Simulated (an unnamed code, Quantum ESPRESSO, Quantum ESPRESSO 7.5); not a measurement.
# 2H-MoTe2, 1 layer in a field-effect set-up

Aim: where the induced charge goes and how the bands change when 2H-MoTe2, 1 layer is doped by a gate.

Main program and level: Quantum ESPRESSO 7.5; plane-wave DFT, PBE, PseudoDojo fully relativistic norm-conserving pseudopotentials (geometry by the unnamed code with PAW datasets; geometry under PBE).

## 1. Set-up

The cell holds 3 atoms: 2 Te and 1 Mo. Cell: a = 3.550 Å, b = 3.550 Å, c = 25.774 Å, α = 90.0°, β = 90.0°, γ = 120.0°. It derives from MoTe2. Vacuum lies along c.

## 2. Relaxation with the unnamed code

A relaxation in the unnamed code fixes the structure of this slab for the runs on it.

input.yaml reads:

```yaml
crystal:
  lattice:
    - [3.55, 0.0, 0.0]
    - [-1.775, 3.0743901834, 0.0]
    - [0.0, 0.0, 25.7741026306]
  atoms:
    - { symbol: Te, position: [0.3333333333, 0.6666666667, 0.4267849848] }
    - { symbol: Mo, position: [0.0, 0.0, 0.5] }
    - { symbol: Te, position: [0.3333333333, 0.6666666667, 0.5732150152] }
kpoints:
  mp_grid: { grid: [12, 12, 1] }
hamiltonian:
  xc: pbe
scf:
  occupations: { method: fermi_dirac, width: 0.05 }
  convergence: { dr2_threshold: 1.0e-08 }
efield:
  axis: 3
  dipole_correction: true
  ramp_position: 0.97
  ramp_width: 0.04
relax:
  f_tol: 0.01
  cell: { fix: [c, alpha, beta] }
output:
  write_potential: true
  write_density: true
  volumetric_format: npy
```

The run is started by

```
$ dft run input.yaml --threads 8 --pin off --max-ram 16384MiB --backend cpu --events-out ev --progress --plain --runs-dir out
```

Numbers of over 12 decimals in the logs are rounded to 6 here.

The program printed:

```text
Warning: relax.cell: scf.convergence.dr2_threshold = 1e-8 eV is looser than the 3e-10 eV advised for a relaxation that steers and ends on the stress (1e-10 eV for each atom of the cell: 3). What an SCF threshold leaves in a stress goes as its square root, and in the free energy as the threshold itself, and one threshold admits the most on a small cell: [figures from the program's tests cut] Set scf.convergence.dr2_threshold to 3e-10 eV or tighter. The threshold is an SCF's pass mark: one that does not reach it within its budget of iterations ends unconverged, or closes short of it on a stop that the run arms, and scf.convergence.dr2_threshold's page says what that costs each kind of run
Engine: dft, aarch64-unknown-linux-gnu
Pseudopotentials: kind: paw
Pseudopotential: Te, paw, valence charge 16, recommended cutoff 420 eV (normal), Te.paw
Pseudopotential: Mo, paw, valence charge 14, recommended cutoff 420 eV (normal), Mo.paw
Functional definition: PBE
  parameter kappa = 0.804
  parameter beta = 0.066725
  exchange = pbe_x(kappa = kappa, mu = beta*pi^2/3)
  correlation = pbe_c(beta = beta)
Crystal: 3 atoms, lattice volume = 281.301 Å³
Basis set: ecut = 420 eV, 5409 PW (Γ), exchange–correlation on 48×48×360 points (8 copies of the dense FFT grid, shifted against one another)
Bands: 28, of which v1, the nominal top of the filled ones, is band 23 counted from 1 (22 counted from 0)
Symmetry: 6 space group operations
k-points: 19 of 144 (time reversal used)
Non-local potential: Te, projectors of the file, l = 0: 2, l = 1: 2, l = 2: 2, l = 3: 2
Non-local potential: Mo, projectors of the file, l = 0: 3, l = 1: 2, l = 2: 2, l = 3: 1
PAW form: soft (Blöchl's): semilocal exchange-correlation on the pseudo side does not see the compensation charge
PAW one-centre angular grid: Te, 590 points (default); XC on 64 Gauss nodes
PAW one-centre angular grid: Mo, 590 points (default); XC on 64 Gauss nodes
Initial density: superposition of atomic densities (neutral atoms: chi_scale 0, normalization atom), corrected by the library's trained network
Initial wavefunctions: pseudopotential atomic-orbital guess
Functional: x = pbe(κ = 0.804, μ = 0.219515), c = pbe(β = 0.066725)
SCF iter   1: F=—  HF=-18916.648509 eV  |F-HF|=—  |Δ(HF+E_count)|=         —  Δρ=2.53e-3  dr2=8.38e-3  ethr=1.77e-3  p=-0.000 e·Å  D=-9.78e-7 V/Å  ΔV_dip=0.00 eV  dr2_dipole=7.37e-8  V_vac-E_F(+/−)=4.33/4.33 eV  ⟨swp⟩=9.7  Hψ=2730  notcnv=0
efield: sawtooth ramp at fractional position 0.9700 (set: `efield.ramp_position`, or a place that a band, a saddle search or an elastic batch's reference lends), width 0.0400; the density the first Hamiltonian is built on has a dipole p = -0.000 e·Å; the dipole correction subtracts the counter field D = -9.78e-7 V/Å, which shifts the + side's vacuum level by +0.00 eV against the − side's; the planar-averaged density in the ramp window peaks in size at 1.6e-6 e/Å³
preconditioner: auto → none  [insulator: Δε(μ)=1.089 eV  Ē_g=6.965 eV  σ=0.050 eV  W_gap=1.00  n_scr=16 (ndim 8)  ℏωp=9.4 eV  f_vac=0.699  D(μ)=0.00/eV (n_scr^D=0)  ε∞_Penn≈2.8]
SCF iter   2: F=—  HF=-18916.655201 eV  |F-HF|=—  |Δ(HF+E_count)|=   6.69e-3  Δρ=1.80e-3  dr2=2.23e-2  ethr=1.82e-5  p=-0.000 e·Å  D=-1.55e-4 V/Å  ΔV_dip=0.00 eV  dr2_dipole=3.75e-6  V_vac-E_F(+/−)=4.34/4.34 eV  ⟨swp⟩=3.1  Hψ=1351  notcnv=0  defer=3
SCF iter   3: F=—  HF=-18916.659158 eV  |F-HF|=—  |Δ(HF+E_count)|=   3.96e-3  Δρ=2.22e-3  dr2=5.12e-2  ethr=1.82e-5  p=0.001 e·Å  D=4.32e-4 V/Å  ΔV_dip=-0.01 eV  dr2_dipole=2.75e-5  V_vac-E_F(+/−)=4.14/4.15 eV  ⟨swp⟩=3.7  Hψ=1195  notcnv=0  defer=3  recentre
SCF iter   4: F=—  HF=-18916.654461 eV  |F-HF|=—  |Δ(HF+E_count)|=   4.70e-3  Δρ=7.65e-4  dr2=5.52e-4  ethr=1.82e-5  p=-0.000 e·Å  D=-2.78e-4 V/Å  ΔV_dip=0.01 eV  dr2_dipole=1.13e-5  V_vac-E_F(+/−)=4.26/4.25 eV  ⟨swp⟩=2.1  Hψ=741  notcnv=0  defer=3
SCF iter   5: F=—  HF=-18916.655712 eV  |F-HF|=—  |Δ(HF+E_count)|=   1.25e-3  Δρ=2.86e-4  dr2=3.25e-3  ethr=1.20e-6  p=0.004 e·Å  D=2.37e-3 V/Å  ΔV_dip=-0.06 eV  dr2_dipole=8.41e-4  V_vac-E_F(+/−)=4.19/4.26 eV  ⟨swp⟩=2.7  Hψ=821  notcnv=0  defer=3
SCF iter   6: F=—  HF=-18916.655454 eV  |F-HF|=—  |Δ(HF+E_count)|=   2.58e-4  Δρ=3.40e-5  dr2=3.58e-6  ethr=1.20e-6  p=-0.000 e·Å  D=-4.84e-5 V/Å  ΔV_dip=0.00 eV  dr2_dipole=4.97e-7  V_vac-E_F(+/−)=4.23/4.23 eV  ⟨swp⟩=2.0  Hψ=641  notcnv=0  defer=3
SCF iter   7: F=—  HF=-18916.655486 eV  |F-HF|=—  |Δ(HF+E_count)|=   3.17e-5  Δρ=1.19e-5  dr2=2.47e-7  ethr=7.79e-9  p=0.000 e·Å  D=1.59e-6 V/Å  ΔV_dip=-0.00 eV  dr2_dipole=6.75e-9  V_vac-E_F(+/−)=4.23/4.23 eV  ⟨swp⟩=3.2  Hψ=846  notcnv=0  defer=3
SCF iter   8: F=—  HF=-18916.655486 eV  |F-HF|=—  |Δ(HF+E_count)|=   4.59e-7  Δρ=3.10e-6  dr2=2.55e-8  ethr=5.36e-10  p=-0.000 e·Å  D=-3.11e-6 V/Å  ΔV_dip=0.00 eV  dr2_dipole=2.13e-9  V_vac-E_F(+/−)=4.23/4.23 eV  ⟨swp⟩=2.6  Hψ=1016  notcnv=0  defer=3
SCF iter   9: F=-18916.655486 eV  HF=-18916.655486 eV  |F-HF|=6.66e-9  |Δ(HF+E_count)|=   9.46e-8  Δρ=6.34e-7  dr2=1.53e-9  ethr=2.17e-11  p=-0.000 e·Å  D=-2.33e-6 V/Å  ΔV_dip=0.00 eV  dr2_dipole=7.55e-11  V_vac-E_F(+/−)=4.23/4.23 eV  ⟨swp⟩=9.5  Hψ=3294  notcnv=0
SCF 1 converged in 9 iterations: F = -18916.655486 eV  dr2 = 1.53e-9
  greatest PAW one-centre occupation: 0.998 electrons in one spin orbital (limit 2), on the Mo atom at site 1 (counted from 0), in its partial waves of l = 0
relax step   1: F+E_penalty+E_count = -18916.65548614 eV  Δ(F+E_penalty+E_count) = +0.000e0 eV  max|allowed force component| = 9.220e-1 eV/Å  Δτ_max = 0.0000 Å  P = -1.084 GPa  Ω = 281.301 Å³  fix = [c, alpha, beta]  reactions: c -1.982 GPa  (9 SCF iters, accepted)
Crystal: 3 atoms, lattice volume = 281.934 Å³
Basis set: ecut = 420 eV, 5421 PW (Γ), exchange–correlation on 48×48×360 points (8 copies of the dense FFT grid, shifted against one another)
Initial density: handed on by an earlier stage of this run
Initial wavefunctions: those handed on with the density
iter 1 solved again at ethr=5.75e-4 eV; its pass at ethr=3.10e-3 eV (dr2=2.65e-1 eV) is discarded
SCF iter   1: F=—  HF=-18916.561289 eV  |F-HF|=—  |Δ(HF+E_count)|=         —  Δρ=7.64e-3  dr2=2.66e-1  ethr=5.75e-4  p=-0.000 e·Å  D=-2.25e-6 V/Å  ΔV_dip=0.00 eV  dr2_dipole=5.84e-11  V_vac-E_F(+/−)=4.69/4.69 eV  ⟨swp⟩=1.6  Hψ=3000  notcnv=0
[...]
SCF iter   9: F=—  HF=-18916.727456 eV  |F-HF|=—  |Δ(HF+E_count)|=   2.50e-5  Δρ=2.38e-6  dr2=1.97e-8  ethr=2.35e-10  p=-0.000 e·Å  D=-2.79e-6 V/Å  ΔV_dip=0.00 eV  dr2_dipole=1.41e-10  V_vac-E_F(+/−)=4.30/4.30 eV  ⟨swp⟩=3.0  Hψ=1102  notcnv=0  defer=4
SCF iter  10: F=-18916.727456 eV  HF=-18916.727456 eV  |F-HF|=1.49e-10  |Δ(HF+E_count)|=   2.54e-9  Δρ=6.11e-7  dr2=7.20e-10  ethr=2.17e-11  p=-0.000 e·Å  D=-1.28e-6 V/Å  ΔV_dip=0.00 eV  dr2_dipole=5.82e-11  V_vac-E_F(+/−)=4.30/4.30 eV  ⟨swp⟩=9.1  Hψ=3280  notcnv=0
SCF 3 converged in 10 iterations: F = -18916.727456 eV  dr2 = 7.20e-10
relax step   3: F+E_penalty+E_count = -18916.72745632 eV  Δ(F+E_penalty+E_count) = -7.197e-2 eV  max|allowed force component| = 1.591e-1 eV/Å  Δτ_max = 0.0671 Å  P = -0.192 GPa  Ω = 282.150 Å³  energy of the carried Pulay correction = -4.244e-5 eV  fix = [c, alpha, beta]  reactions: c -0.329 GPa  (10 SCF iters, accepted)
[...]
relax step   4: F+E_penalty+E_count = -18916.72938644 eV  Δ(F+E_penalty+E_count) = -1.930e-3 eV  max|allowed force component| = 1.831e-2 eV/Å  Δτ_max = 0.0134 Å  P = +0.021 GPa  Ω = 282.092 Å³  energy of the carried Pulay correction = -3.953e-5 eV  fix = [c, alpha, beta]  reactions: c +0.037 GPa  (8 SCF iters, accepted)
[...]
relax step   5: F+E_penalty+E_count = -18916.72941194 eV  Δ(F+E_penalty+E_count) = -2.550e-5 eV  max|allowed force component| = 3.205e-4 eV/Å  Δτ_max = 0.0014 Å  P = -0.001 GPa  Ω = 282.086 Å³  energy of the carried Pulay correction = -3.921e-5 eV  fix = [c, alpha, beta]  reactions: c -0.001 GPa  (7 SCF iters, accepted)
Initial wavefunctions: pseudopotential atomic-orbital guess (no wavefunctions were taken with the density)
iter 1 solved again at ethr=3.29e-7 eV; its pass at ethr=3.10e-3 eV (dr2=1.51e-4 eV) is discarded
SCF iter   1: F=—  HF=-18916.728615 eV  |F-HF|=—  |Δ(HF+E_count)|=         —  Δρ=4.13e-5  dr2=1.02e-7  ethr=3.29e-7  p=0.000 e·Å  D=2.12e-6 V/Å  ΔV_dip=-0.00 eV  dr2_dipole=3.66e-13  V_vac-E_F(+/−)=4.33/4.33 eV  ⟨swp⟩=4.0  Hψ=4349  notcnv=0
efield: sawtooth ramp at fractional position 0.9700 (set: `efield.ramp_position`, or a place that a band, a saddle search or an elastic batch's reference lends), width 0.0400; the density the first Hamiltonian is built on has a dipole p = 0.000 e·Å; the dipole correction subtracts the counter field D = 2.12e-6 V/Å, which shifts the + side's vacuum level by -0.00 eV against the − side's; the planar-averaged density in the ramp window peaks in size at 3.2e-6 e/Å³
eigensolver tolerance schedule: the retry pair's looser diagonalisation over-reported the residual by 1482.16 of it (diagonalisation noise at 0.19 of the residual, at the tolerance the schedule requests for it); recorded, not acted on — ethr = c·dr2/N_el stays at c = 1.0e-1
preconditioner: auto → none  [insulator: Δε(μ)=1.078 eV  Ē_g=7.156 eV  σ=0.050 eV  W_gap=1.00  n_scr=16 (ndim 8)  ℏωp=9.4 eV  f_vac=0.704  D(μ)=0.00/eV (n_scr^D=0)  ε∞_Penn≈2.7]
SCF iter   2: F=—  HF=-18916.729167 eV  |F-HF|=—  |Δ(HF+E_count)|=   5.53e-4  Δρ=2.07e-5  dr2=2.97e-8  ethr=2.22e-10  p=0.000 e·Å  D=1.77e-6 V/Å  ΔV_dip=-0.00 eV  dr2_dipole=1.77e-12  V_vac-E_F(+/−)=4.33/4.33 eV  ⟨swp⟩=3.6  Hψ=1369  notcnv=0
SCF iter   3: F=—  HF=-18916.729451 eV  |F-HF|=—  |Δ(HF+E_count)|=   2.83e-4  Δρ=6.72e-6  dr2=5.15e-7  ethr=2.17e-11  p=-0.000 e·Å  D=-4.38e-8 V/Å  ΔV_dip=0.00 eV  dr2_dipole=5.76e-10  V_vac-E_F(+/−)=4.33/4.33 eV  ⟨swp⟩=16.1  Hψ=4044  notcnv=0  recentre
SCF iter   4: F=-18916.729457 eV  HF=-18916.729456 eV  |F-HF|=1.21e-6  |Δ(HF+E_count)|=   4.93e-6  Δρ=4.92e-7  dr2=6.35e-10  ethr=2.17e-11  p=0.000 e·Å  D=2.45e-6 V/Å  ΔV_dip=-0.00 eV  dr2_dipole=4.58e-11  V_vac-E_F(+/−)=4.33/4.33 eV  ⟨swp⟩=8.8  Hψ=3645  notcnv=0
SCF 6 converged in 4 iterations: F = -18916.729457 eV  dr2 = 6.35e-10
relax step   6: F+E_penalty+E_count = -18916.72945693 eV  Δ(F+E_penalty+E_count) = -4.499e-5 eV  max|allowed force component| = 3.295e-4 eV/Å  Δτ_max = 0.0000 Å  P = -0.000 GPa  Ω = 282.086 Å³  fix = [c, alpha, beta]  reactions: c -0.001 GPa  stress off target by 2.65e-4 GPa on what of the cell is left free  SCF on the basis re-selected at this cell (its energy is not comparable with the rows above)  (4 SCF iters)
basis re-selected at this cell: Δ(F+E_penalty+E_count) = -4.499e-5 eV, ΔP = +0.000 GPa vs the last step (what re-selecting the basis moved, of the pressure what is left beyond the Pulay correction that the steps carried, after the strain that the cell walked since its last selection, with what the two solves' SCF thresholds leave and, on support functions, any second-order correction that the steps lacked; it is no m [...]
WARN: The output density's exchange-correlation potential varies sharply where the density is thin. Do not read a vacuum level from v_tot or v_xc, or from such a field of the output density. On a cell that repeats whose density bears no net charge and no dipole along the vacuum's axis use v_es (v_loc + v_h of the components); under efield.dipole_correction with no amplitude use v_es + v_field, which holds any externa [...]
SCF converged after 4 iterations
Free energy (F): -18916.729457 eV
Harris-Foulkes:  -18916.729456 eV  (|F-HF|=1.21e-6)
Internal energy: -18916.729456 eV  (E = F + TS)
E sigma→0 (E₀):  -18916.729456 eV
Entropy (-TS):   -0.000001 eV (-0.000 meV/atom)
Fermi energy:    0.239889 eV
Dipole field:    D = -0.000005 V/Å  (p = -0.000008 e·Å, saw-weighted, corrected)
Work function:   Φ+ = 4.3267 eV   Φ− = 4.3265 eV
Levels:          The Fermi level and band energies are counted from a zero that moves with the ramp; work functions are not
--- Per-component energies (eV) ---
  E_band       = -1150.298123
  E_kinetic    = 802.728802
  E_local      = -49635.871890  (includes V_loc(G=0)·N_el)
  E_nonlocal   = -476.426064
  E_hartree    = 24750.801614
  E_xc         = -431.953635
  E_vxc        = -437.156257  (∫ρ·V_xc dr)
  E_paw        = -12526.919600  (= ΣΔE_a)
  E_vpaw       = -905.179864  (= ΣTr[D̂ρ^β])
  E_aug_tail   = -0.000313  (compensation charges beyond the density's cutoff)
  E_efield     = 0.000000  (sawtooth field / dipole correction)
  E_vefield    = 0.000062  (∫n·V_field dr)
  E_ewald      = 18600.911631
  E_smearing   = -0.000001  (= −TS)
  E_closure    = 0.000000  (closes the sum)
  Σ components = -18916.729457   (vs F -18916.729457, Δ=0.00e0)
--- Forces (eV/Å), atoms counted from 1 ---
  atom   1  Te     0.00000000     0.00000000     0.00032018
  atom   2  Mo     0.00000000     0.00000000     0.00001092
  atom   3  Te     0.00000000     0.00000000    -0.00032869
  max |Σ_I F_I| component: 2.42e-6 eV/Å
--- Stress (GPa, compression-positive) ---
       -0.000265      -0.000000       0.000000
       -0.000000      -0.000265       0.000000
        0.000000       0.000000      -0.000699
  P = ⅓ Tr σ = -0.0004 GPa (-0.004 kbar)
--- Band table (eV; the first three rows and the last of 19) ---
  k-point 0: bands = [... 19 lower, -1.9399, -1.1736, -1.1736, -0.7533, 2.7369, 2.7369, 3.0070, 3.0070, ... 1 higher]
  k-point 1: bands = [... 19 lower, -1.8629, -1.2990, -1.0853, -0.7625, 2.3507, 2.4660, 2.8053, 2.8183, ... 1 higher]
  k-point 2: bands = [... 19 lower, -1.6451, -1.6069, -1.1231, -0.8448, 1.6445, 1.8551, 2.3385, 2.9968, ... 1 higher]
  k-point 18: bands = [... 19 lower, -3.2138, -3.2093, -2.0256, -0.3025, 0.7756, 1.5770, 2.1946, 3.6999, ... 1 higher]
--- Relaxed structure (5 steps of the walk, 4 accepted, 1 SCFs on fresh bases) ---
  F+E_penalty+E_count = -18916.72945693 eV   max|allowed force component| = 3.295e-4 eV/Å   (the final SCF, on the basis selected at the relaxed cell)
  cell:  # Å, volume = 282.0856 Å³
    - [3.554949, 1.8315766192680597e-19, 0]
    - [-1.777475, 3.078676, 0]
    - [0, 0, 25.7741026306]
  atoms:
    - { symbol: Te, position: [0.333333, 0.666667, 0.429853] }
    - { symbol: Mo, position: [0, -2.8783559898885975e-17, 0.500000] }
    - { symbol: Te, position: [0.333333, 0.666667, 0.570147] }
```

The job ended after 20 s (8 threads of Arm Neoverse N1, shared host; peak memory 0.76 GiB; 2.4 min of CPU time).

Step by step:

| step | energy less that of the first step (eV) | largest force component (eV/Å) | pressure (GPa) | volume (Å³) |
| --- | --- | --- | --- | --- |
| 1 | 0.0000 | 0.9220 | -1.08 | 281.30 |
| 2 | 0.1355 | 1.8584 | 2.13 | 281.93 |
| 3 | -0.0720 | 0.1591 | -0.19 | 282.15 |
| 4 | -0.0739 | 0.0183 | 0.02 | 282.09 |
| 5 | -0.0739 | 0.0003 | 0.00 | 282.09 |
| 6* | -0.0740 | 0.0003 | 0.00 | 282.09 |

Relaxation steps marked * repeat the geometry before them on a plane-wave basis chosen anew for their cell, so energy and pressure can jump there. Relaxation step 2 was tried and not accepted.

Forces are held to the 6 operations that the run works with; a distortion that breaks them can't arise in this run.

| cell as run | before | after | change |
| --- | --- | --- | --- |
| a (Å) | 3.550 | 3.555 | +0.1 % |
| b (Å) | 3.550 | 3.555 | +0.1 % |

The atoms that moved most (Å, along periodic axes as changes of fractional coordinates times the final cell, across vacuum about the mean position):

| atom | dx | dy | dz | length |
| --- | --- | --- | --- | --- |
| Te1 | 0.000 | 0.000 | 0.079 | 0.079 |
| Te3 | 0.000 | 0.000 | -0.079 | 0.079 |

Final coordinates:

```xyz
3
Lattice="3.5549 0.0000 0.0000 -1.7775 3.0787 0.0000 0.0000 0.0000 25.7741" Properties=species:S:1:pos:R:3
Te    0.0000    2.0525   11.0791
Mo    0.0000    0.0000   12.8871
Te    0.0000    2.0525   14.6950
```

Read from the output:

- free energy: -18916.7295 eV
- Fermi energy: 0.2399 eV
- gap by band count: 1.078 eV
- symmetry operations: 6
- dipole along the normal: -8.13e-6 e·Å
- vacuum level at the upper face over a Fermi level inside the gap: 4.327 eV
- vacuum level at the lower face over a Fermi level inside the gap: 4.327 eV

(Part 1 of 7 ends here.)

[Logs are printed without paths, hosts, clocks, repeated set-up lines and the standing remarks that a program may print on its own settings, such as how far it seeks lower states.]

[Hosts, paths, dates, database ids (printed as entryN), source tags and the programs' standing remarks are cut or masked in the printed files.]

[Maps of the electrostatic potential energy from the unnamed code leave out the sawtooth potential of an applied field or a dipole correction, so their vacuum need not be flat; planar profiles and work functions include it.]
